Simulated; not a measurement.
Computed with DFT PBE, scalar-relativistic, plane waves, PAW. Cutoff 420 eV, Γ-centred meshes of about 0.25 Å⁻¹ or finer for metals and 0.3 Å⁻¹ for insulators (2π included), Gaussian smearing. No spin polarisation.

These are static total energies at zero pressure.

Two forms of Hf3Ge were relaxed alike.

A. Space group P4/mmm (No. 123), tetragonal, a = 3.550 Å, c = 6.426 Å. Around Hf on a site of symmetry 4mm lie 4 Ge at 2.90 Å, 5 Hf at 2.91–3.06 Å and 5 Hf at 3.51–3.55 Å; Hf on a site of symmetry 4/mmm is surrounded by 8 Hf at 3.06 Å, 2 Ge at 3.21 Å and 4 Hf at 3.55 Å; Ge has 8 Hf at 2.90 Å, 2 Hf at 3.21 Å and 4 Ge at 3.55 Å.

B. Space group Cmcm (No. 63), orthorhombic, a = 3.596 Å, b = 10.717 Å, c = 8.563 Å. Hf on a site of symmetry m2m has 2 Ge at 2.84 Å, 1 Ge at 3.16 Å, 8 Hf at 3.17–3.30 Å and 4 Hf at 3.60–3.71 Å; around Hf on a site of symmetry m lie 3 Ge at 2.75–2.85 Å, 7 Hf at 2.99–3.30 Å and 4 Hf at 3.59–3.71 Å; around Ge lie 8 Hf at 2.75–2.85 Å, 1 Hf at 3.16 Å and 2 Ge at 3.60 Å.

Task: Which would you expect to be lower, and how large is the difference?

Result: B is lower, by 153 meV/atom. A has space group P4/mmm (No. 123), 20.2 Å³/atom and no gap on its mesh; B has space group Cmcm (No. 63), 20.6 Å³/atom and no gap. Counting Hf atoms around Ge (those within 1.25 times the shortest such distance or 1.15 times the sum of covalent radii; a plus sign parts nearer from farther groups), A has Ge 8+2 and B has Ge 8+1. Both come from trial cells of a structure search.

These runs have no spin–orbit coupling, which can matter for Hf. With atoms moved at random, B came back. A had no clear such test and can be a saddle point.

Wall time of the runs, where recorded: PBE cell relaxation (2 runs, 4 to 8 atoms), 38 s to 4.3 min each on one thread; PBE phonon run, 12 min on 3 threads. They ran on Intel Xeon 6975P-C (Granite Rapids). Launch command of the longest: `dft run input.yaml --threads 3 --pin off --max-ram 7680MiB --backend cpu --events-out ev --progress --plain --runs-dir out`. Each time covers all that its run computed. The hosts were shared, and the program was a development build.
